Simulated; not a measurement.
Method: DFT PBE, scalar-relativistic, plane waves, PAW, and for the lanthanide a 4f-in-core norm-conserving potential. Settings: cutoff 690 eV, Γ-centred meshes spaced at most about 0.3 Å⁻¹, and about 0.25 Å⁻¹ or finer for metals (2π included), Gaussian smearing. No spin polarisation.

Temperature and zero-point effects are left out.

Two relaxed structures of Tm₃F:

1. Space group Amm2 (No. 38), orthorhombic, a = 3.534 Å, b = 3.520 Å, c = 16.920 Å. Around Tm on its first site lie 12 Tm at 3.42–3.53 Å; Tm on its second site has 2 F at 2.28 Å, 8 Tm at 3.51–3.53 Å and 2 Tm at 4.06 Å; around Tm on its third site lie 1 F at 2.22 Å, 8 Tm at 3.42–3.53 Å and 2 Tm at 4.06 Å; F has 3 Tm at 2.22–2.28 Å.

2. Space group P4/mmm (No. 123), tetragonal, a = 3.311 Å, c = 8.662 Å. Tm on a site of symmetry 4/mmm has 12 Tm at 3.31–3.41 Å; Tm on a site of symmetry 4mm is surrounded by 4 F at 2.99 Å, 8 Tm at 3.31–3.41 Å and 1 Tm at 3.71 Å; F has 8 Tm at 2.99 Å and 4 F at 3.31 Å.

Question: Which would you expect to be lower, and how large is the difference?

Answer: Cell 1 is lower, by 0.35 eV/atom. Cell 1 has space group Amm2 (No. 38), 26.3 Å³/atom and no gap on its mesh; cell 2 has space group P4/mmm (No. 123), 23.7 Å³/atom and no gap. Counting Tm atoms around F (those within 1.25 times the shortest such distance or 1.15 times the sum of covalent radii; the shortest distance is added where it is long for a bond), cell 1 has F 3 and cell 2 has F 8 from 3.0 Å. The lower one is the more open, so pressure narrows the difference. Origin: cell 1, invented, then shaken at random and relaxed again; cell 2, invented. Shaken at random and relaxed again, cell 2 falls into cell 1, 0.35 eV/atom lower, so it is a saddle point or a shallow minimum.

Cells without such a test can be saddle points.

The lanthanide is trivalent by construction, without f bands, f moments or other valences.
